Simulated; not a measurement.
## Trial structures of BaBr: starts and ends

Level of theory: DFT PBE, scalar-relativistic, plane waves, PAW. Settings: cutoff 420 eV, Γ-centred meshes spaced at most about 0.3 Å⁻¹, and about 0.25 Å⁻¹ or finer for metals (2π included), Gaussian smearing. No spin polarisation in the final relaxations.

Each guess was relaxed in cell and atoms at zero pressure, within the symmetry of its start. Temperature and zero-point effects are left out. Coordination counts Br atoms around Ba (those within 1.25 times the shortest such distance or 1.15 times the sum of covalent radii, 1.27 where that leaves under three).

| guess | made from | start group | V start (Å³/atom) | end group | V end (Å³/atom) | coordination at the end | gap on mesh (eV) | E over the lowest end (meV/atom) |
| --- | --- | --- | --- | --- | --- | --- | --- | --- |
| 1 | GdIn type | Pm-3m | 37.8 | Pm-3m (caesium chloride) | 33.4 | Ba 8 | 0 | 134 |
| 2 | AlSb type | F-43m | 44.8 | F-43m (zinc blende) | 53.4 | Ba 4 | 0 | 125 |
| 3 | NiBi type | P6_3/mmc | 33.4 | P6_3/mmc | 37.1 | Ba 6 | 0 | 0 |
| 4 | random cell | Pmmm | 35.4 | Pmmm | 48.7 | Ba 4 | 0 | 93 |
| 5 | random cell | P-6m2 | 42.1 | ? | ? | ? | ? | ? |

Guess 5 as it starts:

```cif
data_structure
_symmetry_space_group_name_H-M 'P-6m2'
_symmetry_Int_Tables_number 187
_cell_length_a 4.5079
_cell_length_b 4.5079
_cell_length_c 4.7896
_cell_angle_alpha 90.000
_cell_angle_beta 90.000
_cell_angle_gamma 120.000
_cell_volume 84.29
loop_
_atom_site_label
_atom_site_type_symbol
_atom_site_symmetry_multiplicity
_atom_site_Wyckoff_symbol
_atom_site_fract_x
_atom_site_fract_y
_atom_site_fract_z
_atom_site_occupancy
Ba1 Ba 1 f 0.66667 0.33333 0.50000 1
Br1 Br 1 a 0.00000 0.00000 0.00000 1
```

Problem. Fill in the missing row: what does this guess relax into, and where does it rank?

Solution. It ends in the tungsten carbide type, space group P-6m2 (No. 187), with a = 4.296 Å, c = 4.780 Å, 38.2 Å³/atom and no gap; its coordination is Ba 6. It lies 16 meV/atom over the lowest end, above guess 3 and below guess 4. Counting Br atoms around Ba, this end and the lowest (guess 3) both have Ba 6.

```
Ba Br
1.0
     4.29559    0.00000    0.00000
    -2.14780    3.72009    0.00000
     0.00000    0.00000    4.78048
Ba Br
1 1
Direct
  0.66667 0.33333 0.50000
  0.00000 0.00000 0.00000
```

Energies over the elements count from the elements' standard structures at the same level, with no fitted energy shifts. The references include crystalline Br.

Problem. Is the lowest end bound against the elements?

Solution. Yes: its formation energy is −1.54 eV/atom. Whether it is stable depends on the other phases of the system, which aren't compared here.

For metals, differences of a few meV/atom aren't resolved. In P-6m2, Pmmm, F-43m, Pm-3m an odd number of electrons in the primitive cell allows no gap without spin; a larger cell or a magnetic state could open one. A magnetic state wasn't ruled out in cells without spin, among them P6_3/mmc, P-6m2, Pmmm, F-43m, Pm-3m. The reference form of Br is held partly by dispersion forces, which this level lacks. Cells relaxed within their symmetry can be saddle points. A lower structure may well exist outside this small set. Some structure types and database cells were kept out of the candidates from the start, so a known form may be missing.

Timing: 5 of the runs behind this (PBE cell relaxation; inputs of 2 to 4 atoms) needed 21 s to 4.4 min of wall time each (median 90 s), on one thread of Intel Xeon Platinum 8259CL (Skylake/Cascade Lake). Launch command: `dft run input.yaml --threads 1 --pin off --max-ram 2560MiB --backend cpu --events-out ev --progress --plain --runs-dir out`. The hosts were shared, and the program was a development build.
